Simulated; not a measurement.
## Reading a calculation: PbFCl-type ThNCl

Computed with an electronic-structure code (plane waves, PAW, 500 eV cutoff): r²SCAN, scalar-relativistic, no spin polarisation, 6×6×4 k-mesh, Gaussian smearing of 0.05 eV; PAW files: the program's generated set soft_2.

This is a trial structure made by placing the elements on a prototype's sites, so it needn't be the stable form.

The relaxed structure (symmetry read at 0.01 Å). The structure is tetragonal, space group P4/nmm (No. 129). Conventional cell: a = 4.088 Å, b = 4.088 Å, c = 7.016 Å, α = 90.00°, β = 90.00°, γ = 90.00°. Th (site symmetry 4mm) is surrounded by 4 N at 2.35 Å. N (site symmetry -4m2) has 4 Th at 2.35 Å as nearest neighbours. Cl (site symmetry 4mm) has 5 Th at 3.22 to 3.25 Å and 4 N at 3.34 Å and 4 Cl at 3.37 Å as nearest neighbours. (Shells end 15 % past the nearest neighbour.)

Results at this level of theory:

* Volume: 19.54 Å³/atom
* Band gap: 2.82 eV
* Smallest direct gap: 3.17 eV
* Bader charges: Th 2.50; N -1.71; Cl -0.79 e
* f electrons (orthogonalised atomic orbitals): Th 0.69
* Formation energy from the elements (0 K, uncorrected): -2.44 eV/atom
* Shear modulus (Hill): 45 GPa
* Young's modulus: 115 GPa
* Poisson's ratio: 0.28
* Elastically stable: yes

Task: Should it be a metal or an insulator?

Result: Formal charges Th⁴⁺, N³⁻, Cl⁻ balance and leave closed shells on every ion, so a band insulator is expected, and the gap is 2.82 eV.

Task: What kind of gap is it?

Result: It is indirect: 2.82 eV, against 3.17 eV for the smallest direct gap. Within 0.6 eV of the edges the projected states are 69 % N 2p at the top of the valence band and 60 % Th 5f at the bottom of the conduction band. The valence edge mixes anion p with metal states, so the bond is partly covalent and the gap isn't a plain transfer from N to Th.

Task: How ionic is it?

Result: Bader charges against formal ones: Th +2.50 (+4), N −1.71 (−3), Cl −0.79 (−1). The cations give up 62 % of the formal charge; Bader charges stay under formal ones because the anions' density reaches into the cations' basins, the more so the higher the formal charge and the softer the anion.

Task: Which Debye temperature follows from the elastic moduli?

Result: K = 89 GPa and G = 45 GPa (Hill). With a density of 7.974 g/cm³ (mean mass 93.8 u, 19.54 Å³/atom), K = 88.6 and G = 44.7 GPa from the unrounded constants, v_l = √((K + 4G/3)/ρ) = 4310 m/s and v_t = √(G/ρ) = 2370 m/s. The mean [(1/v_l³ + 2/v_t³)/3]^(−1/3) is 2640 m/s, and θ_D = (ħ/k_B)(6π²/V)^(1/3) v_m ≈ 290 K, with V the volume an atom.

Semilocal functionals underestimate band gaps, commonly by a third or more. Spin–orbit coupling, which matters for such heavy elements, is left out.

Wall-clock times with 6 atoms in the input: r2SCAN single point, 15 s; r2SCAN elastic-constant run, 2.3 min. They ran on 8 threads (processor not recorded). The times give a sense of scale, and aren't a controlled comparison. The program was a development build.
